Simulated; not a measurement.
## NaI: from pressures at one cell to lattice constants

```
CELL_PARAMETERS angstrom
0.00000 3.58138 3.58138
3.58138 0.00000 3.58138
3.58138 3.58138 0.00000
ATOMIC_POSITIONS crystal
Na 0.00000 0.00000 0.00000
I 0.25000 0.25000 0.25000
```

The structure comes from a relaxation in the same program, started in the zincblende type, and has space group F-43m. Whether it is a known phase or the ground state wasn't checked.

No spin–orbit coupling, which matters for the heavy atoms here.

All-electron LAPW, scalar-relativistic.

The runs use a Γ-centred 10×10×10 k mesh, Fermi–Dirac smearing of 0.05 eV, basis error target 1 meV/atom, no spin polarisation.

With PBE, a Birch–Murnaghan fit over five volumes gives V0 = 45.99 Å³/atom, B0 = 10.6 GPa and B0′ = 4.53. At the listed cell (45.94 Å³/atom) the functionals give these pressures:

| functional | P (GPa) |
| --- | --- |
| PBE | 0.01 |
| LDA | -1.22 |
| PBEsol | -0.43 |
| r²SCAN | -0.34 |

Problem. Taking the stiffness at this cell, B = B0 + B0′P = 10.6 GPa, to hold for all functionals, estimate each one's zero-pressure volume for this shape.

Solution. Murnaghan's form from the cell, V0 = V (1 − B0′P/B)^(−1/B0′), gives PBEsol 44.25, r²SCAN 44.57 Å³/atom, against 45.99 for PBE; in length, PBEsol -1.3 %, r²SCAN -1.0 % from PBE. Each functional's own stiffness differs, by 20 to 30 % at times, and the shifts of volume are uncertain by as much. LDA lies too far from zero pressure for this estimate.

Run times: 8 timed runs behind this (inputs of 2 atoms) needed 9.8 to 15 s of wall time each (median 11 s), on one thread (processor not recorded). The program was a development build.
